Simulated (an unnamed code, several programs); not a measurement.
BaO built on the NiAs prototype, relaxed with r2SCAN in the unnamed code (plane waves, PAW): space group P6_3/mmc (No. 194), hexagonal; conventional cell a = 3.811 Å, c = 6.727 Å, 21.15 Å³ an atom. Ba is surrounded by 6 O at 2.77 Å; O is surrounded by 6 Ba at 2.77 Å. The cell was then scaled with its shape and fractional coordinates held, which makes it stiffer than a relaxed compression. Simulation only: spin-unpolarised, and no claim that this is the phase found in nature.

| V (Å³/atom) | E (meV/atom) |
| --- | --- |
| 19.885 | 19.60 |
| 21.155 | 0.00 |
| 21.789 | 4.14 |
| 22.424 | 15.73 |

Task: Pass a cubic E = c₀ + c₁u + c₂u² + c₃u³, with u = V − 21.313 Å³, through these points.

Result: c₀ = 0.26, c₁ = +3.341, c₂ = 10.531, c₃ = -0.9051 (meV and Å³).

Task: Where is the minimum, and what bulk modulus follows?

Result: dE/du = 0 at u = -0.156, so V₀ = 21.16 Å³. B = V₀ d²E/dV² = 21.16 × (2c₂ + 6c₃u) = 21.16 × 21.906 = 463 meV/Å³, and 1 meV/Å³ is 0.16022 GPa: 74 GPa. A third-order Birch-Murnaghan fit to all five points gives 21.16 Å³ and 74 GPa.

Task: Predict the energy and the pressure at the withheld volume, 20.520 Å³.

Result: With u = -0.793: E ≈ 4.68 meV and P = −dE/dV ≈ +2.41 GPa. The run gives 4.63 meV and, from its stress, +2.40 GPa.

Run times: 5 of the runs behind this (r2SCAN single point; inputs of 4 atoms) needed 3.9 to 4.9 s of wall time each (median 4.7 s), on 2 threads of Arm Neoverse V1. Launch command: `dft run input.yaml --threads 2 --pin off --max-ram 2764MiB --backend cpu --events-out ev --progress --plain --runs-dir out`. The hosts were shared, and the unnamed code was a development build.
